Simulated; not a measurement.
# Charge transition levels of Bi started on a Si site next to H started in the widest void in β-Si3N4 (first site at 0.232, 0.406, 0.417 in fractions of the cell)

Supercell of 43 atoms (a = 7.625 Å, b = 7.625 Å, c = 8.731 Å, α = 90.00°, β = 90.00°, γ = 120.00°), the single k point (¼, ¼, ¼) without its symmetry partners, the program with PAW and plane waves, without spin–orbit coupling. Each charge state was relaxed with PBEsol; other functionals are single points on PBEsol atoms; where several starts ran, each row takes the lowest. The valence top and gap of the host come from its small cell on a dense mesh, with the band extrema sought between the mesh points, lined up by the mean potential. Energies hold the monopole and alignment terms (assumed dielectric constant 8) and put the Fermi level at the host's valence top.

PBEsol (host gap 4.19 eV):

```csv
charge,energy less that of q = +1 (eV),moment (μB),nearest atoms to the placed atom or the middle of the vacant sites (Å)
+1,0.000,1.0,"N 2.01, N 2.01, N 2.02, N 2.05"
0,0.539,0 (no spin),"H 1.86, N 2.02, N 2.02, N 2.03"
```

Q: Where do the PBEsol transition levels lie? A level (q/q′) is [E(q′) − E(q)]/(q − q′).

A: Among the charges computed, from the valence top: (+1/0) at 0.54 eV.

Q: With a host gap of 5.76 eV, estimate where HSE06 puts the levels of the charges +1, 0.

A: Among the charges computed, from the valence top: (+1/0) at 1.42 eV.

HSE06 (host gap 5.76 eV):

| charge | energy less that of q = +1 (eV) | moment (μB) | nearest atoms to the placed atom or the middle of the vacant sites (Å) |
| --- | --- | --- | --- |
| +1 | 0.000 | 1.0 | N 2.01, N 2.01, N 2.02, N 2.05 |
| 0 | 1.416 | 0 (no spin) | H 1.86, N 2.02, N 2.02, N 2.03 |

Q: By HSE06 the formation energies against the elements at the valence top are 9.02 eV (q = +1), 10.44 eV (q = 0). Which of these states is stable with the Fermi level 1.44 eV above the valence top?

A: E(q) + q·E_F gives 10.46 eV (q = +1), 10.44 eV (q = 0), so q = 0 (charges beyond the list could lie lower).

Each state relaxed from few starts and may have missed a lower structure; the structure can change with the charge, also beyond the atoms listed.

The alignment term reaches 0.47 eV here, and the levels are uncertain by a good part of that.

The (+1/0) level lies low in the gap with both functionals, so of the two charges computed the neutral one is favoured over most of the gap, and the complex is no shallow donor. The likely reason is electron pairing. Bi brings one valence electron more than the Si it replaces, and in the neutral state H sits 1.86 Å from Bi, close to a normal Bi–H bond, which can take up that electron together with hydrogen's own. In the positive state H is no longer among the listed neighbours and one spin is unpaired. This suggests that ionisation breaks the Bi–H bond rather than emptying a rigid defect orbital, though where the spin and the hydrogen end up can't be read from the distances.

The high HSE06 formation energies fit a large Bi atom squeezed into a small Si site, with Bi–N contacts that are short for bismuth. At a Fermi level of 1.44 eV the two charges are practically degenerate. Without separated Bi and H for comparison, the binding energy of the pair remains open.

Time and hardware: 15 of the runs behind this (inputs of 2 to 43 atoms) needed 1.5 to 83 s of wall time each (median 7.4 s), on 2 to 8 threads of Arm Neoverse V2 (where recorded), plus one NVIDIA GB300 GPU for 5 of the runs. For example: PBEsol single point (6 runs, 2 to 42 atoms), 1.5 to 6.9 s each on 7 to 8 threads, plus one NVIDIA GB300 GPU for 3 of the runs; PBEsol relaxation (43 atoms), 30 s on 7 threads; HSE06 single point (7 runs, 2 to 43 atoms), 2.8 to 83 s each on 2 to 8 threads, plus one NVIDIA GB300 GPU for 2 of the runs. Launch command of the longest: `dft run in.yaml --threads 7 --pin off --max-ram 13300MiB --runs-dir r --events-out ev --progress --plain`. Each time covers all that its run computed. Some machines were shared, so the times are rough. The program was a development build.
